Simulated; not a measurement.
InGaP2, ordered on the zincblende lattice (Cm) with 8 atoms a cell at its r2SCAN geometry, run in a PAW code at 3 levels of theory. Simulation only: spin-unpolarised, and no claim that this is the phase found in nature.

The r2SCAN input:
```yaml
crystal:
  lattice:
    - [6.6443521158, -2.0021291539, 0.0093234249]
    - [6.6443521158, 2.0021291539, 0.0093234249]
    - [-1.1984748339, 0.0, 6.8739780484]
  atoms:
    - { symbol: Ga, position: [-0.0020676019, -0.0020676019, -0.0063520608] }
    - { symbol: In, position: [0.5022488311, 0.5022488311, 0.5053257807] }
    - { symbol: Ga, position: [0.2528545177, 0.2528545177, 0.7554147856] }
    - { symbol: In, position: [0.7472073691, 0.7472073691, 0.2434594981] }
    - { symbol: P, position: [0.5527281812, 0.5527281812, 0.1687171672] }
    - { symbol: P, position: [0.0720258958, 0.0720258958, 0.7077412823] }
    - { symbol: P, position: [0.816700332, 0.816700332, 0.9234421492] }
    - { symbol: P, position: [0.3083024749, 0.3083024749, 0.4522513979] }
kpoints:
  mp_grid: { grid: [6, 6, 4] }
  band_path:
    path:
      - [0.0, 0.0, 0.0]
      - [-0.2733782146, 0.2733782146, 0.0]
      - [0.2733782146, 0.7266217854, 0.0]
      - [0.5, 0.5, 0.0]
      - [0.5, 0.5, -0.5]
      - [0.2657925742, 0.7342074258, -0.5]
      - [-0.2657925742, 0.2657925742, -0.5]
      - [0.0, 0.0, -0.5]
      - [0.0, 0.5, -0.5]
    npoints: 1
hamiltonian:
  xc: r2scan
scf:
  occupations: { method: fixed }
  n_extra_bands: 6
output:
  forces: true
  stress: true
  eigenvalues: true
```

Main results, then, where recorded, the levels near the gap in eV from the Fermi energy (columns number the bands from 0), one row a point of the path (Γ, C, C₂, Y₂, M₂, D, D₂, A, L₂):
```
Crystal: 8 atoms, lattice volume = 182.932 Å³
Symmetry: 2 space group operations
Space group: Cm (ITA 8)
```
```
Basis set: ecut = 500 eV, 4673 PW (Γ)
k-points: 47 of 144 (time reversal used)
SCF converged after 7 iterations
Free energy (F): -21844.276430 eV
Fermi energy:    6.833827 eV
--- Forces (eV/Å), atoms counted from 1 ---
  atom   1  Ga      0.00006      0.00000      0.00010
  atom   2  In    -0.00010      0.00000    -0.00063
  atom   3  Ga    -0.00223      0.00000    -0.00052
  atom   4  In      0.00059      0.00000    -0.00017
  atom   5  P       0.00010      0.00000    -0.00092
  atom   6  P       0.00020      0.00000      0.00262
  atom   7  P     -0.00130      0.00000      0.00014
  atom   8  P       0.00266      0.00000    -0.00062
--- Stress (GPa, compression-positive) ---
       -0.012266       0.000000       0.002297
        0.000000      -0.000325       0.000000
        0.002297       0.000000      -0.010254
  P = ⅓ Tr σ = -0.0076 GPa (-0.076 kbar)
```
```tsv
band_33	band_34	band_35	band_36	band_37	band_38
-0.119	-0.090	0.000	1.464	1.686	2.776
-2.036	-1.946	-1.325	2.736	2.792	3.259
-2.036	-1.946	-1.325	2.736	2.792	3.259
-0.715	-0.595	-0.471	1.702	1.824	2.115
-1.747	-0.866	-0.449	2.278	2.442	2.972
-2.058	-1.487	-1.343	2.140	2.193	2.618
-2.058	-1.487	-1.343	2.140	2.193	2.618
-1.087	-1.012	-0.807	2.460	2.720	3.396
-1.954	-1.131	-1.105	1.803	1.887	2.215
```

r2SCAN gives a direct gap of 1.46 eV at Γ.

Problem. Another run on the same cell gave
```
Basis set: ecut = 420 eV, 3565 PW (Γ)
k-points: 14 of 32 (time reversal used)
hybrid outer 1: dexx = +3.214e-2 eV, tail = 6.94e-5 eV
hybrid outer 2: dexx = +2.561e-6 eV, tail = 3.50e-8 eV, Δε = 2.04e-3 eV, ΔF = 3.68e-3 eV/Å
hybrid SCF converged: 2 outer / 13 inner (+4 warm-up)
Free energy (F): -21798.003759 eV
Fermi energy:    6.585167 eV
--- Forces (eV/Å), atoms counted from 1 ---
  atom   1  Ga    -0.00906      0.00000    -0.00119
  atom   2  In    -0.00631      0.00000    -0.02393
  atom   3  Ga    -0.00665      0.00000    -0.00409
  atom   4  In    -0.00761      0.00000    -0.01722
  atom   5  P       0.03678      0.00000      0.07599
  atom   6  P     -0.02357      0.00000    -0.04461
  atom   7  P     -0.02754      0.00000      0.06259
  atom   8  P       0.04399      0.00000    -0.04750
--- Stress (GPa, compression-positive) ---
        0.023622       0.000000       0.022916
        0.000000       0.520608       0.000000
        0.022916       0.000000      -0.174252
  P = ⅓ Tr σ = 0.1233 GPa (1.233 kbar)
```
```tsv
band_33	band_34	band_35	band_36	band_37	band_38
-0.111	-0.078	0.000	1.864	2.142	3.240
-2.113	-2.022	-1.367	3.190	3.243	3.747
-2.113	-2.022	-1.367	3.190	3.243	3.747
-0.732	-0.621	-0.496	2.151	2.254	2.561
-1.799	-0.902	-0.474	2.759	2.938	3.454
-2.130	-1.537	-1.389	2.555	2.603	3.077
-2.130	-1.537	-1.389	2.555	2.603	3.077
-1.140	-1.025	-0.846	2.956	3.238	3.876
-2.034	-1.167	-1.137	2.238	2.262	2.677
```
Which level of theory and mesh gave it?

Solution. It is HSE06, judged by the exchange loop and the size of the gap (a near hybrid could fit too), on 4×4×2; the blocks that differ from the first input, but for the band path:
```yaml
kpoints:
  mp_grid: { grid: [4, 4, 2] }
hamiltonian:
  xc: hse06
```
HSE06 gives a direct gap of 1.86 eV at Γ. The mean stress is close to zero (0.1 GPa). The stress of a hybrid is loosely converged here.

Problem. Another run on the same cell gave
```
Basis set: ecut = 420 eV, 3565 PW (Γ)
k-points: 14 of 32 (time reversal used)
hybrid outer 1: dexx = +4.725e-2 eV, tail = 1.13e-4 eV
hybrid outer 2: dexx = +6.777e-6 eV, tail = 6.13e-8 eV, Δε = 2.71e-3 eV, ΔF = 2.27e-3 eV/Å
hybrid SCF converged: 2 outer / 12 inner (+4 warm-up)
Free energy (F): -21797.394665 eV
Fermi energy:    6.238570 eV
--- Forces (eV/Å), atoms counted from 1 ---
  atom   1  Ga    -0.00866      0.00000    -0.00157
  atom   2  In    -0.00641      0.00000    -0.02276
  atom   3  Ga    -0.00636      0.00000    -0.00527
  atom   4  In    -0.00752      0.00000    -0.01514
  atom   5  P       0.03890      0.00000      0.07821
  atom   6  P     -0.02592      0.00000    -0.04784
  atom   7  P     -0.02865      0.00000      0.06410
  atom   8  P       0.04465      0.00000    -0.04976
--- Stress (GPa, compression-positive) ---
       -0.196282       0.000000       0.021478
        0.000000       0.280466       0.000000
        0.021477       0.000000      -0.394940
  P = ⅓ Tr σ = -0.1036 GPa (-1.036 kbar)
```
```tsv
band_33	band_34	band_35	band_36	band_37	band_38
-0.107	-0.063	0.000	2.509	2.816	3.924
-2.140	-2.048	-1.382	3.865	3.920	4.430
-2.140	-2.048	-1.382	3.865	3.920	4.430
-0.743	-0.634	-0.510	2.815	2.924	3.232
-1.822	-0.916	-0.487	3.439	3.616	4.136
-2.164	-1.558	-1.410	3.227	3.276	3.756
-2.164	-1.558	-1.410	3.227	3.276	3.756
-1.165	-1.034	-0.867	3.641	3.918	4.561
-2.066	-1.178	-1.149	2.896	2.929	3.356
```
Which level of theory and mesh gave it?

Solution. It is PBE0, judged by the exchange loop and the size of the gap (a near hybrid could fit too), on 4×4×2; the blocks that differ from the first input, but for the band path:
```yaml
kpoints:
  mp_grid: { grid: [4, 4, 2] }
hamiltonian:
  xc: pbe0
```
The PBE0 gap is direct at Γ: 2.51 eV. The mean stress, -0.1 GPa, is small, and the program warns that its thresholds are loose for a hybrid's stress.

The hybrids run on coarser meshes, which limits their stresses and small splittings of levels.

Totals of different functionals can't be compared.

Spin-orbit coupling is left out, which matters wherever the heavy atoms make up the band edges.

The meshes of the hybrids are coarse, so their gaps aren't converged to the digits shown.

Wall time of the runs with 8 atoms in the input: PBE band structure, 32 s on 2 threads; r2SCAN single point, 36 s on 2 threads; PBE0 single point, 78 s on one NVIDIA H100 GPU, with 2 threads; HSE06 single point, 85 s on one NVIDIA H100 GPU, with 2 threads; PBE relaxation, 1.8 min on 2 threads; r2SCAN relaxation, 2.4 min on 2 threads. They ran on 2 threads of AMD EPYC 7R13 (Zen 3), plus one NVIDIA H100 GPU for 2 of the runs. Launch command of the longest: `dft run input.yaml --threads 2 --pin off --max-ram 29491MiB --backend cpu --events-out ev --progress --plain --runs-dir out`. Each time covers all that its run computed. The hosts were shared, and the program was a development build.
